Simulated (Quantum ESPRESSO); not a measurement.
# SiOs (Fd-3m) in Quantum ESPRESSO: notebook, part 2 of 2

Quantum ESPRESSO 7.5. The steps go on from the part before.

## (3) Real-space fields, PBE+D3

Contents of pw.in:

```
&CONTROL
  calculation = 'scf'
  prefix = 'pwscf'
  outdir = './tmp'
  pseudo_dir = './pseudo'
  tprnfor = .true.
  tstress = .true.
  disk_io = 'low'
/
&SYSTEM
  ibrav = 0
  nat = 4
  ntyp = 2
  ecutwfc = 74
  nbnd = 28
  occupations = 'smearing'
  smearing = 'fd'
  degauss = 0.00999582
  vdw_corr = 'grimme-d3'
  dftd3_version = 3
/
&ELECTRONS
  conv_thr = 8d-10
  electron_maxstep = 120
  mixing_beta = 0.5
/
ATOMIC_SPECIES
Si    28.0850 Si.upf
Os   190.2300 Os.upf
CELL_PARAMETERS angstrom
   0.0000000000    3.6539696700    3.6539696700
   3.6539696700    0.0000000000    3.6539696700
   3.6539696700    3.6539696700    0.0000000000
ATOMIC_POSITIONS crystal
Si     0.2500000000    0.2500000000    0.2500000000
Si     0.0000000000    0.0000000000    0.0000000000
Os     0.7500000000    0.7500000000    0.7500000000
Os     0.5000000000    0.5000000000    0.5000000000
K_POINTS automatic
6 6 6 0 0 0
```

Contents of pp_density.in:

```
&INPUTPP
  prefix = 'pwscf'
  outdir = './tmp'
  filplot = 'density.dat'
  plot_num = 0
/
&PLOT
  nfile = 1
  filepp(1) = 'density.dat'
  iflag = 3
  output_format = 6
  fileout = 'density.cube'
/
```

Contents of pp_potential.in:

```
&INPUTPP
  prefix = 'pwscf'
  outdir = './tmp'
  filplot = 'potential.dat'
  plot_num = 11
/
&PLOT
  nfile = 1
  filepp(1) = 'potential.dat'
  iflag = 3
  output_format = 6
  fileout = 'potential.cube'
/
```

Contents of pp_elf.in:

```
&INPUTPP
  prefix = 'pwscf'
  outdir = './tmp'
  filplot = 'elf.dat'
  plot_num = 8
/
&PLOT
  nfile = 1
  filepp(1) = 'elf.dat'
  iflag = 3
  output_format = 6
  fileout = 'elf.cube'
/
```

Contents of pp_potential_ks.in:

```
&INPUTPP
  prefix = 'pwscf'
  outdir = './tmp'
  filplot = 'potential_ks.dat'
  plot_num = 1
/
&PLOT
  nfile = 1
  filepp(1) = 'potential_ks.dat'
  iflag = 3
  output_format = 6
  fileout = 'potential_ks.cube'
/
```

Potentials or basis: PseudoDojo 0.4 SR PBE stringent.

Started as:

```
OMP_NUM_THREADS=1 pw.x -in pw.in > pw.out
OMP_NUM_THREADS=1 pp.x -in pp_density.in > pp_density.out
OMP_NUM_THREADS=1 pp.x -in pp_potential.in > pp_potential.out
OMP_NUM_THREADS=1 pp.x -in pp_elf.in > pp_elf.out
OMP_NUM_THREADS=1 pp.x -in pp_potential_ks.in > pp_potential_ks.out
```

pw.out:

```text
This program is part of the open-source Quantum ESPRESSO suite
     for quantum simulation of materials; please cite
[... 9 lines left out ...]
     --------------------
     sticks:   dense  smooth     PW     G-vecs:    dense   smooth      PW
     Sum        1945    1945    559                56833    56833    8609

     Using Slab Decomposition

     bravais-lattice index     =            0
     lattice parameter (alat)  =       9.7651  a.u.
     unit-cell volume          =     658.4479 (a.u.)^3
     number of atoms/cell      =            4
     number of atomic types    =            2
     number of electrons       =        40.00
     number of Kohn-Sham states=           28
     kinetic-energy cutoff     =      74.0000  Ry
     charge density cutoff     =     296.0000  Ry
     scf convergence threshold =      8.0E-10
     mixing beta               =       0.5000
     number of iterations used =            8  plain     mixing
     Exchange-correlation= PBE
                           (   1   4   3   4   0   0   0)

     celldm(1)=   9.765147  celldm(2)=   0.000000  celldm(3)=   0.000000
     celldm(4)=   0.000000  celldm(5)=   0.000000  celldm(6)=   0.000000

     crystal axes: (cart. coord. in units of alat)
               a(1) = (   0.000000   0.707107   0.707107 )
               a(2) = (   0.707107   0.000000   0.707107 )
               a(3) = (   0.707107   0.707107   0.000000 )

     reciprocal axes: (cart. coord. in units 2 pi/alat)
               b(1) = ( -0.707107  0.707107  0.707107 )
[... 244 lines left out ...]
     1.2226   2.0837   4.3286   5.8394   6.1775   7.1112   7.2801   7.4655
     7.4887   7.4963   8.0484   8.6025   8.8016   8.8411   9.5707  10.6030
    11.5757  11.6422  12.6894  13.2314

          k =-0.7071 0.0000 0.0000 (  7078 PWs)   bands (ev):

   -77.0733 -77.0733 -36.3869 -36.3869 -36.3513 -36.3513 -36.3153 -36.3153
     1.6021   1.6021   5.4845   5.4845   6.1789   6.1789   7.1750   7.1750
     7.8995   7.8995   8.1523   8.1523   8.5011   8.5011   9.5081   9.5081
    12.9839  12.9839  13.0057  13.0057
[... 10 lines left out ...]
   -77.0742 -77.0725 -36.3871 -36.3852 -36.3605 -36.3419 -36.3170 -36.3152
     1.2313   2.0573   4.4541   5.5652   6.4069   6.8709   7.1584   7.2933
     7.7166   7.7310   8.2520   8.4918   8.6174   8.9438   9.7232  10.6686
    11.3646  11.5334  12.3504  13.6163

          k =-0.7071 0.2357 0.0000 (  7084 PWs)   bands (ev):

   -77.0733 -77.0733 -36.3869 -36.3869 -36.3512 -36.3512 -36.3153 -36.3153
     1.6469   1.6469   4.9785   4.9785   6.6053   6.6053   7.1338   7.1338
     8.0161   8.0161   8.2092   8.2092   8.5152   8.5152  10.0460  10.0460
    11.7956  11.7956  12.9593  12.9593

     the Fermi energy is     8.7589 ev

!    total energy              =    -421.11493030 Ry
     estimated scf accuracy    <          1.4E-10 Ry
     smearing contrib. (-TS)   =      -0.02975854 Ry
     internal energy E=F+TS    =    -421.08517176 Ry

     The total energy is F=E-TS. E is the sum of the following terms:
     one-electron contribution =    -190.27063221 Ry
     hartree contribution      =     103.87647534 Ry
     xc contribution           =     -87.34049130 Ry
     ewald contribution        =    -247.26172350 Ry
     DFT-D3 Dispersion         =      -0.08880011 Ry

     convergence has been achieved in   9 iterations

     Forces acting on atoms (cartesian axes, Ry/au):

     atom    1 type  1   force =     0.00000000    0.00000000    0.00000000
     atom    2 type  1   force =    -0.00000000   -0.00000000   -0.00000000
     atom    3 type  2   force =     0.00000000    0.00000000   -0.00000000
     atom    4 type  2   force =    -0.00000000   -0.00000000    0.00000000

     Total force =     0.000000     Total SCF correction =     0.000000

     Computing stress (Cartesian axis) and pressure

          total   stress  (Ry/bohr**3)                   (kbar)     P=     -330.38
  -0.00224590   0.00000000   0.00000000         -330.38        0.00        0.00
   0.00000000  -0.00224590  -0.00000000            0.00     -330.38       -0.00
   0.00000000  -0.00000000  -0.00224590            0.00       -0.00     -330.38

=------------------------------------------------------------------------------=
   JOB DONE.
=------------------------------------------------------------------------------=
```

pp_density.out:

```text
This program is part of the open-source Quantum ESPRESSO suite
     for quantum simulation of materials; please cite
         "P. Giannozzi et al., J. Phys.:Condens. Matter 21 395502 (2009);
         "P. Giannozzi et al., J. Phys.:Condens. Matter 29 465901 (2017);
         "P. Giannozzi et al., J. Chem. Phys. 152 154105 (2020);
     in publications or presentations arising from this work. More details at

     IMPORTANT: XC functional enforced from input :
     Exchange-correlation= PBE
                           (   1   4   3   4   0   0   0)
     Any further DFT definition will be discarded
     Please, verify this is what you really want

     G-vector sticks info
     --------------------
     sticks:   dense  smooth     PW     G-vecs:    dense   smooth      PW
     Sum        1945    1945    559                56833    56833    8609

     Using Slab Decomposition

     Calling punch_plot, plot_num =   0
     Writing data to file  density.dat
     Reading data from file  density.dat

     Writing data to be plotted to file density.cube
     Plot Type: 3D                     Output format: Gaussian cube

=------------------------------------------------------------------------------=
   JOB DONE.
=------------------------------------------------------------------------------=
```

It took 44 s on 1 thread of Intel Xeon 6975P-C (Granite Rapids), shared host; peak memory 0.19 GiB.

What came out:

| Item | Value |
| --- | --- |
| Free energy | -5729.5605 eV |
| Pressure | -33.0 GPa |
| Band gap on the k mesh | none (metal or under the smearing width) |

Caveat: the pressure on the cell as given is tens of GPa; pairwise dispersion overbinds metals, which lowers pressure and volume.

## (4) Band structure, PW91+D2

Contents of pw.in:

```
&CONTROL
  calculation = 'scf'
  prefix = 'pwscf'
  outdir = './tmp'
  pseudo_dir = './pseudo'
  tprnfor = .true.
  tstress = .true.
  disk_io = 'low'
/
&SYSTEM
  ibrav = 0
  nat = 4
  ntyp = 2
  ecutwfc = 67
  nbnd = 28
  input_dft = 'pw91'
  occupations = 'smearing'
  smearing = 'mp'
  degauss = 0.01469973
  vdw_corr = 'grimme-d2'
/
&ELECTRONS
  conv_thr = 8d-10
  electron_maxstep = 120
  mixing_beta = 0.5
  startingwfc = 'random'
  diago_david_ndim = 3
/
ATOMIC_SPECIES
Si    28.0850 14_Si_4_1.9_1.9_pbe_n_v1.0.upf
Os   190.2300 76_Os_16_2.7_2.7_pbe_n_v1.0.upf
CELL_PARAMETERS angstrom
   0.0000000000    3.6539696700    3.6539696700
   3.6539696700    0.0000000000    3.6539696700
   3.6539696700    3.6539696700    0.0000000000
ATOMIC_POSITIONS angstrom
Si     1.8269848350    1.8269848350    1.8269848350
Si     0.0000000000    0.0000000000    0.0000000000
Os     5.4809545050    5.4809545050    5.4809545050
Os     3.6539696700    3.6539696700    3.6539696700
K_POINTS automatic
6 6 6 0 0 0
```

Contents of bands.in:

```
&CONTROL
  calculation = 'bands'
  prefix = 'pwscf'
  outdir = './tmp'
  pseudo_dir = './pseudo'
  disk_io = 'low'
  verbosity = 'high'
/
&SYSTEM
  ibrav = 0
  nat = 4
  ntyp = 2
  ecutwfc = 67
  nbnd = 28
  input_dft = 'pw91'
  occupations = 'smearing'
  smearing = 'mp'
  degauss = 0.01469973
  vdw_corr = 'grimme-d2'
/
&ELECTRONS
  conv_thr = 1d-08
  electron_maxstep = 120
  mixing_beta = 0.5
  startingwfc = 'random'
  diago_david_ndim = 3
  diago_full_acc = .true.
/
ATOMIC_SPECIES
Si    28.0850 14_Si_4_1.9_1.9_pbe_n_v1.0.upf
Os   190.2300 76_Os_16_2.7_2.7_pbe_n_v1.0.upf
CELL_PARAMETERS angstrom
   0.0000000000    3.6539696700    3.6539696700
   3.6539696700    0.0000000000    3.6539696700
   3.6539696700    3.6539696700    0.0000000000
ATOMIC_POSITIONS angstrom
Si     1.8269848350    1.8269848350    1.8269848350
Si     0.0000000000    0.0000000000    0.0000000000
Os     5.4809545050    5.4809545050    5.4809545050
Os     3.6539696700    3.6539696700    3.6539696700
K_POINTS crystal
60
 0.0000000000  0.0000000000  0.0000000000 1
 0.0625000000  0.0000000000  0.0625000000 1
 0.1250000000  0.0000000000  0.1250000000 1
 0.1875000000  0.0000000000  0.1875000000 1
 0.2500000000  0.0000000000  0.2500000000 1
 0.3125000000  0.0000000000  0.3125000000 1
 0.3750000000  0.0000000000  0.3750000000 1
 0.4375000000  0.0000000000  0.4375000000 1
 0.5000000000  0.0000000000  0.5000000000 1
 0.5000000000  0.0625000000  0.5625000000 1
 0.5000000000  0.1250000000  0.6250000000 1
 0.5000000000  0.1875000000  0.6875000000 1
 0.5000000000  0.2500000000  0.7500000000 1
 0.4375000000  0.3125000000  0.7500000000 1
 0.3750000000  0.3750000000  0.7500000000 1
 0.3375000000  0.3375000000  0.6750000000 1
 0.3000000000  0.3000000000  0.6000000000 1
 0.2625000000  0.2625000000  0.5250000000 1
 0.2250000000  0.2250000000  0.4500000000 1
 0.1875000000  0.1875000000  0.3750000000 1
 0.1500000000  0.1500000000  0.3000000000 1
 0.1125000000  0.1125000000  0.2250000000 1
 0.0750000000  0.0750000000  0.1500000000 1
 0.0375000000  0.0375000000  0.0750000000 1
 0.0000000000  0.0000000000  0.0000000000 1
 0.0625000000  0.0625000000  0.0625000000 1
 0.1250000000  0.1250000000  0.1250000000 1
 0.1875000000  0.1875000000  0.1875000000 1
 0.2500000000  0.2500000000  0.2500000000 1
 0.3125000000  0.3125000000  0.3125000000 1
 0.3750000000  0.3750000000  0.3750000000 1
 0.4375000000  0.4375000000  0.4375000000 1
 0.5000000000  0.5000000000  0.5000000000 1
 0.5250000000  0.4500000000  0.5250000000 1
 0.5500000000  0.4000000000  0.5500000000 1
 0.5750000000  0.3500000000  0.5750000000 1
 0.6000000000  0.3000000000  0.6000000000 1
 0.6250000000  0.2500000000  0.6250000000 1
 0.5833333333  0.2500000000  0.6666666667 1
 0.5416666667  0.2500000000  0.7083333333 1
 0.5000000000  0.2500000000  0.7500000000 1
 0.5000000000  0.2857142857  0.7142857143 1
 0.5000000000  0.3214285714  0.6785714286 1
 0.5000000000  0.3571428571  0.6428571429 1
 0.5000000000  0.3928571429  0.6071428571 1
 0.5000000000  0.4285714286  0.5714285714 1
 0.5000000000  0.4642857143  0.5357142857 1
 0.5000000000  0.5000000000  0.5000000000 1
 0.4821428571  0.4821428571  0.5357142857 1
 0.4642857143  0.4642857143  0.5714285714 1
 0.4464285714  0.4464285714  0.6071428571 1
 0.4285714286  0.4285714286  0.6428571429 1
 0.4107142857  0.4107142857  0.6785714286 1
 0.3928571429  0.3928571429  0.7142857143 1
 0.3750000000  0.3750000000  0.7500000000 1
 0.6250000000  0.2500000000  0.6250000000 1
 0.5937500000  0.1875000000  0.5937500000 1
 0.5625000000  0.1250000000  0.5625000000 1
 0.5312500000  0.0625000000  0.5312500000 1
 0.5000000000  0.0000000000  0.5000000000 1
```

Potentials or basis: SPMS 1.0 PBE.

Started as:

```
OMP_NUM_THREADS=1 pw.x -in pw.in > pw.out
OMP_NUM_THREADS=1 pw.x -in bands.in > bands.out
```

Wall time 2.1 min (1 thread of Intel Xeon 6975P-C (Granite Rapids), shared host); peak memory 0.22 GiB.

It converged, with:

| Property | Result |
| --- | --- |
| Free energy | -5661.1548 eV |
| Pressure | -33.2 GPa |
| Band gap on the k mesh | none (metal or under the smearing width) |

Levels at the corners of the path, in eV from the Fermi level:
```csv
point,band 18,band 19,band 20,band 21,band 22,band 23
Γ,-1.81,-0.81,0.27,0.27,0.72,0.72
X,-0.85,-0.61,-0.61,-0.26,-0.26,0.75
W,-0.68,-0.51,-0.51,-0.26,-0.26,1.67
K,-1.08,-0.51,-0.28,-0.24,-0.02,0.86
Γ,-1.81,-0.81,0.27,0.27,0.72,0.72
L,-0.62,-0.22,-0.22,0.13,1.44,1.44
U,-1.08,-0.51,-0.28,-0.24,-0.02,0.86
W,-0.68,-0.51,-0.51,-0.26,-0.26,1.67
L,-0.62,-0.22,-0.22,0.13,1.44,1.44
K,-1.08,-0.51,-0.28,-0.24,-0.02,0.86
U,-1.08,-0.51,-0.28,-0.24,-0.02,0.86
X,-0.85,-0.61,-0.61,-0.26,-0.26,0.75
```

Caveat: D2 keeps the scale fitted for PBE; the potentials were made for another functional, which shifts forces and pressure; the pressure on the cell as given is tens of GPa; spin-orbit coupling is left out, which moves the levels of the heavy elements; pairwise dispersion overbinds metals, which lowers pressure and volume.

## (5) Band structure, LDA+D2

Contents of pw.in:

```
&CONTROL
  calculation = 'scf'
  prefix = 'pwscf'
  outdir = './tmp'
  pseudo_dir = './pseudo'
  tprnfor = .true.
  tstress = .true.
  disk_io = 'low'
/
&SYSTEM
  ibrav = 0
  nat = 4
  ntyp = 2
  ecutwfc = 70
  nbnd = 28
  input_dft = 'pz'
  occupations = 'smearing'
  smearing = 'gaussian'
  degauss = 0.01469973
  vdw_corr = 'grimme-d2'
/
&ELECTRONS
  conv_thr = 8d-10
  electron_maxstep = 120
  mixing_beta = 0.5
/
ATOMIC_SPECIES
Si    28.0850 Si_ONCV_PBE-1.2.upf
Os   190.2300 Os_ONCV_PBE-1.2.upf
CELL_PARAMETERS angstrom
   0.0000000000    3.6539696700    3.6539696700
   3.6539696700    0.0000000000    3.6539696700
   3.6539696700    3.6539696700    0.0000000000
ATOMIC_POSITIONS crystal
Si     0.2500000000    0.2500000000    0.2500000000
Si     0.0000000000    0.0000000000    0.0000000000
Os     0.7500000000    0.7500000000    0.7500000000
Os     0.5000000000    0.5000000000    0.5000000000
K_POINTS automatic
6 6 6 0 0 0
```

bands.in, as its differences from that of step 4:

```diff
@@ -12,7 +12,7 @@
   ntyp = 2
-  ecutwfc = 67
+  ecutwfc = 70
   nbnd = 28
-  input_dft = 'pw91'
+  input_dft = 'pz'
   occupations = 'smearing'
-  smearing = 'mp'
+  smearing = 'gaussian'
   degauss = 0.01469973
@@ -24,4 +24,2 @@
   mixing_beta = 0.5
-  startingwfc = 'random'
-  diago_david_ndim = 3
   diago_full_acc = .true.
@@ -29,4 +27,4 @@
 ATOMIC_SPECIES
-Si    28.0850 14_Si_4_1.9_1.9_pbe_n_v1.0.upf
-Os   190.2300 76_Os_16_2.7_2.7_pbe_n_v1.0.upf
+Si    28.0850 Si_ONCV_PBE-1.2.upf
+Os   190.2300 Os_ONCV_PBE-1.2.upf
 CELL_PARAMETERS angstrom
@@ -35,7 +33,7 @@
    3.6539696700    3.6539696700    0.0000000000
-ATOMIC_POSITIONS angstrom
-Si     1.8269848350    1.8269848350    1.8269848350
+ATOMIC_POSITIONS crystal
+Si     0.2500000000    0.2500000000    0.2500000000
 Si     0.0000000000    0.0000000000    0.0000000000
-Os     5.4809545050    5.4809545050    5.4809545050
-Os     3.6539696700    3.6539696700    3.6539696700
+Os     0.7500000000    0.7500000000    0.7500000000
+Os     0.5000000000    0.5000000000    0.5000000000
 K_POINTS crystal
```

Potentials or basis: SG15 PBE 1.2.

Started as:

```
OMP_NUM_THREADS=1 pw.x -in pw.in > pw.out
OMP_NUM_THREADS=1 pw.x -in bands.in > bands.out
```

It took 2.6 min on 1 thread of Intel Xeon 6975P-C (Granite Rapids), shared host; peak memory 0.23 GiB.

The run converged. Its results:

```
Free energy            : -5210.3789 eV
Pressure               : -37.0 GPa
Band gap on the k mesh : none (metal or under the smearing width)
```

Levels at the corners of the path, in eV from the Fermi level:
```tsv
point	band 16	band 17	band 18	band 19	band 20	band 21	band 22	band 23	band 24	band 25
Γ	-1.84	-1.84	-1.84	-0.89	0.28	0.28	0.74	0.74	0.74	3.10
X	-1.61	-0.87	-0.87	-0.60	-0.60	-0.27	-0.27	0.75	0.75	4.24
W	-1.68	-0.70	-0.70	-0.50	-0.50	-0.26	-0.26	1.70	1.70	2.49
K	-1.54	-1.17	-1.08	-0.52	-0.28	-0.23	-0.02	0.87	1.82	2.59
Γ	-1.84	-1.84	-1.84	-0.89	0.28	0.28	0.74	0.74	0.74	3.10
L	-1.98	-0.64	-0.64	-0.23	-0.23	0.13	1.47	1.47	1.58	1.58
U	-1.54	-1.17	-1.08	-0.52	-0.28	-0.23	-0.02	0.87	1.82	2.59
W	-1.68	-0.70	-0.70	-0.50	-0.50	-0.26	-0.26	1.70	1.70	2.49
L	-1.98	-0.64	-0.64	-0.23	-0.23	0.13	1.47	1.47	1.58	1.58
K	-1.54	-1.17	-1.08	-0.52	-0.28	-0.23	-0.02	0.87	1.82	2.59
U	-1.54	-1.17	-1.08	-0.52	-0.28	-0.23	-0.02	0.87	1.82	2.59
X	-1.61	-0.87	-0.87	-0.60	-0.60	-0.27	-0.27	0.75	0.75	4.24
```

Caveat: D2 keeps the scale fitted for PBE; the potentials were made for another functional, which shifts forces and pressure; the pressure on the cell as given is tens of GPa; spin-orbit coupling is left out, which moves the levels of the heavy elements; pairwise dispersion overbinds metals, which lowers pressure and volume.

## (6) The reference run

An earlier run on the cell as given: functional PBE; potentials or basis SSSP 1.3 efficiency PBE; cutoff 748 eV; density cutoff 5987 eV; k mesh 6 × 6 × 6; occupations fermi-dirac, width 0.05 eV; no spin polarisation.

- Pressure: -33.0 GPa
- Band gap on the k mesh: none (metal or under the smearing width)

## (7) Summary

```csv
task,level,potentials or basis,cutoff (eV),smearing,startingwfc,diago david ndim,form of the LDA correlation,other keys,gap on the mesh (eV),pressure (GPa)
real-space fields,revPBE,PseudoDojo 0.4.1 SR PBEsol standard,1007,cold 0.1 eV,-,-,-,-,none,-32.2
real-space fields,PBE+D3,PseudoDojo 0.4 SR PBE stringent,1007,fermi-dirac 0.136 eV,-,-,-,-,none,-33.0
band structure,PW91+D2,SPMS 1.0 PBE,912,methfessel-paxton 0.2 eV,random,3,-,startingwfc = random; diago_david_ndim = 3,none,-33.2
band structure,LDA+D2,SG15 PBE 1.2,952,gaussian 0.2 eV,-,-,PZ81,-,none,-37.0
single point,PBE,SSSP 1.3 efficiency PBE,748,fermi-dirac 0.05 eV,-,-,-,-,none,-33.0
```

Alike in all rows: no spin polarisation; cell as given; k mesh 6 × 6 × 6.

Caveats: the pressure on the cell as given is tens of GPa; the potentials were made for another functional, which shifts forces and pressure (some runs); pairwise dispersion overbinds metals, which lowers pressure and volume (some runs); D2 keeps the scale fitted for PBE (some runs); spin-orbit coupling is left out, which moves the levels of the heavy elements (some runs).

Total energies depend on the potentials used, so only differences within one code and one set of settings carry meaning.
